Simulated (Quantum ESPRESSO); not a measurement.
TiP:

```xyz
2
Lattice="0.0000 2.7753 2.7753 2.7753 0.0000 2.7753 2.7753 2.7753 0.0000" Properties=species:S:1:pos:R:3 pbc="T T T"
Ti    2.7753    2.7753    2.7753
P     1.3877    1.3877    1.3877
```

The cell was built by a generator and needn't be a form met in nature.

```yaml
Program: Quantum ESPRESSO 7.5
Task: phonons
Functional: PBEsol
Potentials_or_basis: GBRV 1.5 PBEsol
Cutoff: 612 eV
Density_cutoff: 4898 eV
k_mesh: 8 × 8 × 8
Occupations: cold, width 0.2 eV
Spin: no spin polarisation
Target_pressure: 5 GPa
Mixing_beta: 0.5
Most_SCF_iterations: 120
SCF_threshold: 4e-10 Ry
```

The cell and the atoms were relaxed first at 5 GPa, to 19.68 Å³/atom (a = 3.818 Å, b = 3.818 Å, c = 3.818 Å, α = 60.00°, β = 60.00°, γ = 60.00°), and the response was taken there.

Which optical modes does the crystal have at the zone centre, and which show in infrared and Raman spectra?

The optical modes are T2. Infrared active: T2. Raman active: T2.

Optical modes at Γ, degenerate ones joined:
| cm⁻¹ | components | symmetry | active in |
| --- | --- | --- | --- |
| 407 | 3 | T2 | IR and Raman |

Caveat: the cell is more than 3 GPa from zero pressure, which shifts response properties.

A run of the PBEsol phonon calculation behind this took 3.1 min (wall time) on one thread of Arm Neoverse V2. The host was shared with other jobs, which can slow a run.
